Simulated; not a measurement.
The calculation used DFT PBE, scalar-relativistic, plane waves, PAW, and for the lanthanide a 4f-in-core norm-conserving potential. Settings: cutoff 660 eV, Γ-centred meshes spaced at most about 0.3 Å⁻¹, and about 0.25 Å⁻¹ or finer for metals (2π included), Gaussian smearing. Spin is collinear in cells that carry moments; the others ran without spin or lost their moments.

Each guess is relaxed in cell and atoms at zero pressure, on a coarse mesh first where it starts far from rest and then on a converged one. The steps can't lower the symmetry of the start, but it can rise. Energies are static (0 K, no zero-point motion).

Two unrelaxed guesses for Pr3Mo:

A.

```yaml
crystal:
  lattice:
    - [5.71007, 0.00000, 0.00000]
    - [0.00000, 5.71007, 0.00000]
    - [0.00000, 0.00000, 3.71543]
  atoms:
    - { symbol: Pr, position: [0.00000, 0.50000, 0.00000] }
    - { symbol: Pr, position: [0.50000, 0.00000, 0.00000] }
    - { symbol: Pr, position: [0.00000, 0.00000, 0.00000] }
    - { symbol: Mo, position: [0.50000, 0.50000, 0.50000] }
```

B.

```yaml
crystal:
  lattice:
    - [5.07723, 0.00000, 0.00000]
    - [0.00000, 5.07723, 0.00000]
    - [0.00000, 0.00000, 5.07723]
  atoms:
    - { symbol: Pr, position: [0.00000, 0.50000, 0.50000] }
    - { symbol: Pr, position: [0.50000, 0.00000, 0.50000] }
    - { symbol: Pr, position: [0.50000, 0.50000, 0.00000] }
    - { symbol: Mo, position: [0.00000, 0.00000, 0.00000] }
```

**Question.** Do they relax into the same structure? If not, which is lower?

**Answer.** No. B ends lower, by 0.48 eV/atom. A: P4/mmm at 30.3 Å³/atom → P4/mmm at 29.3 Å³/atom; B: Pm-3m at 32.7 Å³/atom → Pm-3m (Cu3Au (L1_2) type) at 28.8 Å³/atom. Counting all near atoms (those within 1.25 times the shortest distance at each site; a slash parts the counts of unlike sites), the end of A has Pr 6/8, Mo 10 and the end of B has Pr 12, Mo 12. End of A. Conventional cell: a = 6.098 Å, c = 3.147 Å. Pr on a site of symmetry mmm is surrounded by 4 Pr at 3.05–3.15 Å, 4 Mo at 3.43 Å and 8 Pr at 4.31–4.38 Å; Pr on a site of symmetry 4/mmm is surrounded by 6 Pr at 3.05–3.15 Å and 8 Pr at 4.38 Å; Mo has 2 Mo at 3.15 Å and 8 Pr at 3.43 Å. End of B. Conventional cell: a = 4.864 Å. Pr is surrounded by 4 Mo at 3.44 Å and 8 Pr at 3.44 Å; Mo has 12 Pr at 3.44 Å.

Ends held by symmetry can be saddle points. Even the lowest of the cells shown lies +0.55 eV/atom against the elements. The magnetic state reached may not be the lowest. Some structure types and database cells were kept out of the candidates from the start, so a known form may be missing.

The lanthanide is trivalent by construction, without f bands, f moments or other valences. The reference runs of the other elements, and any phases without the lanthanide, used 420 eV, which shifts energies against them by under 10 meV/atom. The lanthanide's reference is the lowest of its hcp, dhcp and fcc cells.
